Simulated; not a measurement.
# What a trial cell of CdAs relaxes into

Computed with an electronic-structure code, DFT PBE, scalar-relativistic, plane waves, PAW. Cutoff 420 eV, Γ-centred k mesh, Gaussian smearing, no spin polarisation in the final step.

CdAs was placed on the sites of a reported FeO cell (R-3m, No. 166), with Cd in place of Fe, As in place of O, at a guessed volume.

```
CELL_PARAMETERS angstrom
2.05442 1.18612 3.40552
-2.05442 1.18612 3.40552
0.00000 -2.37224 3.40552
ATOMIC_POSITIONS crystal
Cd 0.00000 0.00000 0.00000
As 0.50000 0.50000 0.50000
```

Steps on the 6×6×6 mesh (2 atoms). 5 of 5 steps are shown, and the free energy counts from the last. Trial steps that were taken back and renewals of the plane-wave basis can be among the rows.

```csv
step,ΔF (meV/atom),V (Å³/atom),P (GPa)
1,34.5,24.90,-4.55
2,4.1,21.96,2.16
3,-0.3,22.82,-0.37
4,-0.6,22.69,-0.03
5,0.0,22.69,-0.03
```

The cell was then made exact in the group found at 0.06 Å. A final relaxation ran on a 18×18×18 mesh. The relaxed crystal, Fm-3m (No. 225):

```cif
data_structure
_symmetry_space_group_name_H-M 'Fm-3m'
_symmetry_Int_Tables_number 225
_cell_length_a 5.6584
_cell_length_b 5.6584
_cell_length_c 5.6584
_cell_angle_alpha 90.000
_cell_angle_beta 90.000
_cell_angle_gamma 90.000
_cell_volume 181.17
loop_
_atom_site_label
_atom_site_type_symbol
_atom_site_symmetry_multiplicity
_atom_site_Wyckoff_symbol
_atom_site_fract_x
_atom_site_fract_y
_atom_site_fract_z
_atom_site_occupancy
Cd1 Cd 4 a 0.00000 0.00000 0.00000 1
As1 As 4 b 0.50000 0.00000 0.00000 1
```

* Volume per atom: 22.65 Å³
* Density: 6.87 g/cm³
* Energy over the elements: 0.12 eV/atom
* Gap on the 18×18×18 mesh: 0 eV (a metal)

Formation energies are uncorrected and refer to the elements' standard structures at the same level.

The final run used a 18×18×18 mesh on its 2-atom cell and 0.10 eV smearing. For metals, differences of a few meV/atom aren't resolved.

A structure relaxed within its symmetry needn't be a true minimum.

Cost: 3 runs of about 0.3 core-minutes in all, on Intel Xeon 6975P-C (Granite Rapids) (shared hosts).